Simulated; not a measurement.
Theory: DFT PBE, scalar-relativistic, plane waves, PAW. All cells share a 420 eV cutoff and Γ-centred k meshes spaced at most about 0.3 Å⁻¹ (about 0.25 or finer for metals, 2π included). No spin polarisation.

Energies over the elements count from the elements' standard structures at the same level (O₂ as a molecule), with no fitted energy shifts.

Temperature and zero-point effects are left out. Only the structures computed here compete, so a lower one can exist. These runs have no spin–orbit coupling, which can matter for Hf.

A search for Hf4O3 gave 6 distinct relaxed structures. Coordination counts O atoms around Hf (those within 1.25 times the shortest such distance or 1.15 times the sum of covalent radii; a slash parts the counts of unlike sites). Cells relaxed within their symmetry can be saddle points.

Question: Which structure of Hf4O3 came out lowest?

Answer: The one with space group P-42m (No. 111), reached from: Ti4H3 type (P-42m). It has a = 4.802 Å, c = 5.055 Å, 16.7 Å³/atom, no gap on the mesh. Around Hf lie 3 O at 2.11–2.12 Å; around O on its first site lie 4 Hf at 2.12 Å and 2 O at 2.53 Å; O on its second site is surrounded by 4 Hf at 2.11 Å and 2 O at 2.53 Å; O on its third site has 4 Hf at 2.12 Å. Its energy over the elements is −2.01 eV/atom. Whether it is stable depends on the other phases of the system, which aren't compared here. An observed structure of this formula, if there is one, may be missing.

```cif
data_structure
_symmetry_space_group_name_H-M 'P-42m'
_symmetry_Int_Tables_number 111
_cell_length_a 4.8017
_cell_length_b 4.8017
_cell_length_c 5.0552
_cell_angle_alpha 90.000
_cell_angle_beta 90.000
_cell_angle_gamma 90.000
_cell_volume 116.55
loop_
_atom_site_label
_atom_site_type_symbol
_atom_site_symmetry_multiplicity
_atom_site_Wyckoff_symbol
_atom_site_fract_x
_atom_site_fract_y
_atom_site_fract_z
_atom_site_occupancy
Hf1 Hf 4 n 0.25063 0.25063 0.25170 1
O1 O 1 a 0.00000 0.00000 0.00000 1
O2 O 1 c 0.00000 0.00000 0.50000 1
O3 O 1 d 0.50000 0.50000 0.00000 1
```

Question: How much higher is the P-3m1 structure with 13.7 Å³/atom and coordination Hf 3/6 (reached from: a cell proposed by chemical analogy)?

Answer: 59 meV/atom. Its gap on the mesh is 0.04 eV.

Question: How much higher is the P2/m structure with 13.7 Å³/atom and coordination Hf 4/5 (reached from: a cell proposed by chemical analogy)?

Answer: 51 meV/atom. It has no gap on its mesh.

Some candidate types were left out of the draw beforehand, so a known form may be missing.
